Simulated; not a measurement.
Theory: DFT PBE, scalar-relativistic, plane waves, PAW. All cells share a 420 eV cutoff and Γ-centred k meshes spaced at most about 0.3 Å⁻¹ (about 0.25 or finer for metals, 2π included). No spin polarisation in the final relaxations.

Temperature and zero-point effects are left out.

Two relaxed structures of ScSb2P3:

A.

```
Sc Sb P
1.0
     5.15517    0.00000    0.00000
    -2.57759    4.46451    0.00000
     0.00000    0.00000    5.45342
Sc Sb P
1 2 3
Cartesian
  0.0000 0.0000 2.7267
  0.0000 2.9763 0.0000
  2.5776 1.4882 0.0000
  0.0000 2.9763 2.7267
  2.5776 1.4882 2.7267
  0.0000 0.0000 0.0000
```

B.

```
Sc Sb P
1.0
     4.18426   -4.42774    0.00000
     4.18426    4.42774    0.00000
     0.00000    0.00000    3.61370
Sc Sb P
1 2 3
Direct
  0.50000 0.50000 0.00000
  0.50000 0.00000 0.50000
  0.00000 0.50000 0.50000
  0.19238 0.19238 0.00000
  0.80762 0.80762 0.00000
  0.00000 0.00000 0.50000
```

**Question.** Which form is favoured at zero pressure, and by what margin per atom?

**Answer.** A is lower, by 165 meV/atom. A has space group P6/mmm (No. 191), 20.9 Å³/atom and no gap on its mesh; B has space group Cmmm (No. 65), 22.3 Å³/atom and no gap. Counting P atoms around Sb and Sc (those within 1.25 times the shortest such distance or 1.15 times the sum of covalent radii; a plus sign parts nearer from farther groups), A has Sc 2+6, Sb 2+3 and B has Sc 2, Sb 6. A holds Sb–Sb nets (shortest 2.98 Å); B holds P–P chains (shortest 2.42 Å). The denser one is the lower, and pressure would at first widen the difference. In A, Sc is surrounded by 2 P at 2.73 Å and 6 P at 2.98 Å; Sb has 2 P at 2.73 Å, 3 P at 2.98 Å and 3 Sb at 2.98 Å; around P on a site of symmetry -6m2 lie 2 Sb at 2.73 Å, 3 Sc at 2.98 Å and 3 P at 2.98 Å; 1 more site not described. In B, Sc has 2 P at 2.57 Å; Sb is surrounded by 6 P at 2.90–3.05 Å; P on a site of symmetry 2mm has 2 P at 2.42 Å, 1 Sc at 2.57 Å and 4 Sb at 2.90 Å; 1 more site not described. Both come from invented guesses. A third cell relaxed alike, in P4/mmm, lies 23 meV/atom below the lower of the two.

These runs have no spin–orbit coupling, which can matter for Sb. Cells relaxed within their symmetry can be saddle points.

Run times: 3 of the runs behind this (PBE cell relaxation; inputs of 6 atoms) needed 71 s to 4.8 min of wall time each, on one thread of AMD EPYC 7R43 (Zen 3). Launch command: `dft run input.yaml --threads 1 --pin off --max-ram 2560MiB --backend cpu --events-out ev --progress --plain --runs-dir out`. The hosts were shared, and the program was a development build.
